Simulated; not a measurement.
# ScSeBr, a known structure type with other elements, at an estimated volume

```
CELL_PARAMETERS angstrom
6.89692 0.00000 0.00000
-1.10738 6.77723 0.00000
0.00000 0.00000 7.00624
ATOMIC_POSITIONS crystal
Br 0.08470 0.28720 0.11600
Br 0.91530 0.21280 0.61600
Br 0.91530 0.71280 0.88400
Br 0.08470 0.78720 0.38400
Sc 0.31770 0.21060 0.46470
Sc 0.68230 0.28940 0.96470
Sc 0.68230 0.78940 0.53530
Sc 0.31770 0.71060 0.03530
Se 0.55430 0.00830 0.23960
Se 0.44570 0.49170 0.73960
Se 0.44570 0.99170 0.76040
Se 0.55430 0.50830 0.26040
```

Method: r2SCAN, no spin polarisation; PAW, plane waves to 500 eV, 4×4×4 Γ-centred mesh, cold occupations (width 0.1691 eV), atoms fixed.

Q: How is the charge shared?

A: Bader charges in e: Sc +1.87, Se -1.14, Br -0.73. In the mean Sc gives up most and Se takes most.

Q: Which atom feels the largest force, and which way?

A: The largest is on Sc5 (and as large on other atoms): 0.40 eV/Å, components (-0.28, -0.21, -0.20). It makes 149° with the line to a nearest neighbour, Se10 at 2.77 Å, pointing away from it.

Q: What do density and ELF say about some of the short contacts?

A: Sc–Se at 2.77 Å: least valence density 0.26 e/Å³ and ELF 0.29 there. Br–Sc at 2.97 Å: least valence density 0.15 e/Å³ and ELF 0.09 there. Br–Se at 3.50 Å: least valence density 0.10 e/Å³ and ELF 0.08 there, a closed-shell (ionic or weak) contact. Both are smooth PAW fields, read partly inside the augmentation spheres.

Q: What is the character of the valence top and the conduction bottom?

A: Within 0.7 eV of the edges, the states project mainly on Se p (67 %), Sc d (16 %) and Br p (14 %) below the gap and on Sc d (92 %) above it.

Q: Metal or insulator? Give the gap.

A: The gap is 1.85 eV, indirect (the least direct gap found is 1.87 eV).

Origin: a known structure type with other elements, at an estimated volume, so it need not be a known compound. Caveats: wide smearing.

Timing: the run behind this (12 atoms in its input) took 2.8 min on one thread (processor not recorded). The program was a development build.
